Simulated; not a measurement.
A trial cell of ScTiSe₃, before relaxation:

```
Sc Ti Se
1.0
     4.09741    0.00000    0.00000
     0.00000    4.09741    0.00000
     0.00000    0.00000    7.23822
Sc Ti Se
1 1 3
Direct
  0.50000 0.50000 0.41260
  0.00000 0.00000 0.46214
  0.50000 0.00000 0.23190
  0.00000 0.50000 0.23190
  0.00000 0.00000 0.20954
```

All numbers below come from DFT PBE, scalar-relativistic, plane waves, PAW. Cutoff 420 eV, Gaussian smearing, Γ-centred meshes. Cell and atoms relax first on a coarse mesh, the cell is then made exact in the group found at 0.06 to 0.08 Å, and last on a converged mesh; the steps can't lower the symmetry of their start. Collinear spin, starting moments Ti 1.0 μB.

A guess keeps its type if space group and coordination stay and the shape of the cell changes little (axis ratios within about 15 %, angles within 6°); the volume may change.

**Question.** Will the relaxed cell still be of the starting type?

**Answer.** It doesn't keep its type. The symmetry stays P4mm (No. 99). The volume per atom grows by 12.7 %, from 24.3 to 27.4 Å³. The shortest distance goes from 1.83 Å (Ti–Se) to 2.37 Å (Ti–Se). The ratio c/a of the conventional cell changes by a factor of 0.75. Counting neighbours within 15 % of an atom's shortest distance, the start has Sc 4, Se 2/5, Ti 1 and the end Sc 4, Se 1/4, Ti 5. In detail, at the end around Sc lie 4 Se at 2.71 Å; around Ti lie 1 Se at 2.37 Å and 4 Se at 2.57 Å; Se on a site of symmetry 2mm is surrounded by 2 Ti at 2.57 Å and 2 Sc at 2.71 Å; 1 more site not described.

```cif
data_structure
_symmetry_space_group_name_H-M 'P4mm'
_symmetry_Int_Tables_number 99
_cell_length_a 4.6908
_cell_length_b 4.6908
_cell_length_c 6.2256
_cell_angle_alpha 90.000
_cell_angle_beta 90.000
_cell_angle_gamma 90.000
_cell_volume 136.98
loop_
_atom_site_label
_atom_site_type_symbol
_atom_site_symmetry_multiplicity
_atom_site_Wyckoff_symbol
_atom_site_fract_x
_atom_site_fract_y
_atom_site_fract_z
_atom_site_occupancy
Sc1 Sc 1 b 0.50000 0.50000 0.62575 1
Ti1 Ti 1 a 0.00000 0.00000 0.24231 1
Se1 Se 2 c 0.50000 0.00000 0.40913 1
Se2 Se 1 a 0.00000 0.00000 0.86176 1
```

Formation energies are uncorrected and refer to the elements' standard structures at the same level.

**Question.** At what energy does it end?

**Answer.** −0.97 eV/atom. It lies below the elements, which doesn't yet make it stable against other compounds or structures.

The last run used collinear spin, an 8×8×6 mesh (in the run's order of axes) for its 5-atom cell and Gaussian smearing of 0.10 eV. The reference form of Se is held partly by dispersion forces, which this level lacks. The magnetic state reached may not be the lowest. A structure relaxed within its symmetry needn't be a true minimum.

In counts of neighbours, a slash parts the counts of unlike sites.

Cost: 3 of the runs behind this (inputs of 5 atoms; 1 unconverged or failed) lasted 6.3 to 16 min of wall time each, on one thread of Intel Xeon at 2.5 GHz (Skylake/Cascade Lake). Launch command: `dft run input.yaml --threads 1 --pin off --max-ram 2560MiB --backend cpu --events-out ev --progress --plain --runs-dir out`. The hosts were shared with other jobs. The program was a development build.
